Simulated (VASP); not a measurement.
Crystal: SnS.

```
Sn S
1.0
     0.00000    3.24013    3.24013
     3.24013    0.00000    3.24013
     3.24013    3.24013    0.00000
Sn S
1 1
Direct
  0.00000 0.00000 0.00000
  0.25000 0.25000 0.25000
```

The cell was built by a generator and needn't be a form met in nature.

Base run:

| Item | Value |
| --- | --- |
| Program | VASP 6.6.1 |
| Functional | r2SCAN |
| Potentials or basis | VASP PAW PBE potentials, release 64 (Sn_d, S) |
| Cutoff | 520 eV |
| k mesh | 6 × 6 × 6 |
| Occupations | gaussian, width 0.01 eV |
| Spin | no spin polarisation |

Its results: band gap on the k mesh 0.30 eV, indirect (least direct gap 0.77 eV); pressure 0.0 GPa.

Problem. The run is repeated on the same cell with these changes: k mesh from 6 × 6 × 6 to 3 × 3 × 3. What comes out?

Solution. Band gap on the k mesh 0.98 eV, indirect (least direct gap 1.21 eV); pressure -0.8 GPa.

Caveats: some runs use coarse meshes; the PAW data sets were made with another functional, which shifts forces and pressure a little; spin-orbit coupling is left out, which moves the levels of the heavy elements; an odd mesh through Γ misses points on the zone boundary, where band edges often lie (some runs).

Run times: of two timed runs behind this (r2SCAN single point; inputs of 2 atoms), the shorter took 30 s of wall time and the longer 58 s, on one MPI rank of Intel Xeon Platinum 8488C (Sapphire Rapids). Launch command: `mpirun -np 1 vasp_std > vasp.out`. The hosts were shared with other jobs.
